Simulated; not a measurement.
The elements of this relaxed trial crystal are hidden behind letters.

```
lattice vectors (Å)
   0.0000    3.7126    3.7126
   3.7126    0.0000    3.7126
   3.7126    3.7126    0.0000
fractional positions
X 0.2500 0.2500 0.2500
X 0.7500 0.7500 0.7500
Z 0.0000 0.0000 0.0000
Q 0.7394 0.2606 0.2606
Q 0.2606 0.7394 0.2606
Q 0.2606 0.7394 0.7394
Q 0.7394 0.2606 0.7394
Q 0.2606 0.2606 0.7394
Q 0.7394 0.7394 0.2606
```

These are results of DFT PBE, scalar-relativistic, plane waves, PAW, not measurements. Plane waves to 420 eV, a 10×10×10 mesh through Γ for the 9-atom cell and 0.10 eV Gaussian smearing; no spin polarisation.

```
Space group                                 : Fm-3m (No. 225)
Conventional cell                           : a = 7.425 Å
Volume per atom                             : 11.37 Å³
Density                                     : 7.45 g/cm³
Formation energy                            : −1.99 eV/atom
Gap on the 10×10×10 mesh of the 9-atom cell : 0 eV (a metal)
```

Energies are uncorrected and count from the elements' standard states at the same level.

Task: X is a d-block element of period 5, Z is a d-block element of period 6 and Q is a p-block element of period 2. Which elements are they?

Result: X = Zr, Z = Ta, Q = O, so the formula is Zr2TaO6. Density times volume gives a mean mass of 7.45 × 11.37/1.6605 = 51.0 u per atom, and this set has 51.0 u. Zr has 12 O at 2.63 Å and 4 Ta at 3.22 Å; Ta is surrounded by 6 O at 1.94 Å and 8 Zr at 3.22 Å; O has 1 Ta at 1.94 Å, 4 O at 2.51 Å and 4 Zr at 2.63 Å. Other sets within the hints have nearly the same mass, so mass alone doesn't settle it; this one was computed.

These runs have no spin–orbit coupling, which can matter for Ta. An odd number of electrons in the primitive cell allows no gap without spin; a larger cell or a magnetic state could open one. A structure relaxed within its symmetry needn't be a true minimum.

Wall time of the runs with 9 atoms in the input, where recorded: PBE single point (3 runs), 2.9 to 11 s each; PBE cell relaxation (2 runs), 21 to 65 s each. They ran on one thread of Arm Neoverse V1. Launch command: `dft run input.yaml --threads 1 --pin off --max-ram 2048MiB --backend cpu --events-out ev --progress --plain --runs-dir out`. Each time covers all that its run computed. The hosts were shared with other jobs. The program was a development build.
